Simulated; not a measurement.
WC:

```
W C
1.0
     1.64035   -2.11804    0.00000
     1.64035    2.11804    0.00000
     0.00000    0.00000    4.30942
W C
1 1
Direct
  0.50000 0.50000 0.50000
  0.00000 0.00000 0.00000
```

The cell was built by a generator and needn't be a form met in nature.

Base run:

| Item | Value |
| --- | --- |
| Program | unnamed code |
| Functional | BLYP |
| Potentials or basis | built-in PAW |
| Cutoff | 420 eV (not typed: the program's choice for these potentials) |
| k mesh | 10 × 10 × 6 |
| Occupations | fermi-dirac, width 0.05 eV |
| Spin | no spin polarisation |

Its results: band gap on the k mesh none (metal or under the smearing width); pressure -24.6 GPa.

**Question.** The run is repeated on the same cell with these changes: functional from BLYP to r2SCAN; cutoff from 420 eV (not typed: the program's choice for these potentials) to 500 eV (not typed: the program's choice for these potentials). What comes out?

**Answer.** Band gap on the k mesh none (metal or under the smearing width); pressure -35.7 GPa.

Caveats: spin-orbit coupling is left out, which moves the levels of the heavy elements; the PAW data sets come from PBE, with cores solved anew for the run's functional, which leaves a small shift of forces and pressure; so large a pressure means that the cell lies far from this level's equilibrium, or that cutoff or potentials fall short (some runs); the pressure on the cell as given is tens of GPa (some runs).

Wall-clock times with 2 atoms in the input: BLYP band structure, 2.3 s; r2SCAN band structure, 5.4 s. They ran on 2 threads of Arm Neoverse V2. Launch command: `dft run input.yaml --threads 2 --pin off --max-ram 5632MiB --backend cpu --events-out ev --progress --plain --runs-dir out`. The times give a sense of scale, and aren't a controlled comparison. The hosts were shared, so the times are rough. The program was a development build.
